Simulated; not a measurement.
All numbers below come from DFT PBE, scalar-relativistic, plane waves, PAW, and for the lanthanide a 4f-in-core norm-conserving potential. Cutoff 660 eV, Γ-centred meshes of about 0.25 Å⁻¹ or finer for metals and 0.3 Å⁻¹ for insulators (2π included), Gaussian smearing. No spin polarisation.

Relaxed structures of Nd₂H₃, with energies over the first row. Coordination counts H atoms around Nd (those within 1.25 times the shortest such distance or 1.15 times the sum of covalent radii, 1.27 where that leaves under three; a plus sign parts nearer from farther groups; a slash parts the counts of unlike sites).

```tsv
#	form	sites	V (Å³/atom)	coordination	ΔE (meV/atom)
1	R3m	Nd 3a, 3a; H 3a, 3a, 3a	16.3	Nd 5/7	0
2	Cmc2_1	Nd 4a, 4a; H 4a, 8b	16.2	Nd 5/7	88
3	P6_3/mmc	Nd 4f; H 2d, 4f	15.4	Nd 4+3	164
```

A further structure, relaxed alike:

```
Nd H
1.0
     3.72975    0.00000    0.00000
    -1.86487    3.23006    0.00000
     0.00000    0.00000    6.28453
Nd H
2 3
Direct
  0.66667 0.33333 0.75809
  0.33333 0.66667 0.24191
  0.66667 0.33333 0.38134
  0.33333 0.66667 0.61866
  0.00000 0.00000 0.00000
```

Question: Place it among the others.

Answer: It falls between rows 1 and 2, 46 meV/atom above row 1, with space group P-3m1 (No. 164) and 15.1 Å³/atom; it is of the La2O3 (A sesquioxide) type. Counting H atoms around Nd, this cell has Nd 4+3 and row 1 has Nd 5/7. Nd is surrounded by 4 H at 2.32–2.37 Å and 3 H at 2.64 Å; H on a site of symmetry 3m is surrounded by 4 Nd at 2.32–2.37 Å and 3 H at 2.62 Å; H on a site of symmetry -3m has 6 Nd at 2.64 Å.

With hydrogen, zero-point motion can shift such differences by 10 meV/atom or more. With atoms moved at random, row 1, row 2 and the further cell came back. Row 3 had no clear such test and can be a saddle point.

The lanthanide is trivalent by construction, without f bands, f moments or other valences.

Wall-clock times, where recorded: PBE cell relaxation (4 runs, 5 to 10 atoms), 87 s to 3.7 min each on one thread; PBE phonon run, 13 min on 3 threads. They ran on Arm Neoverse V1. Launch command of the longest: `dft run input.yaml --threads 3 --pin off --max-ram 8448MiB --backend cpu --events-out ev --progress --plain --runs-dir out`. Each time covers all that its run computed. The hosts were shared with other jobs. The program was a development build.
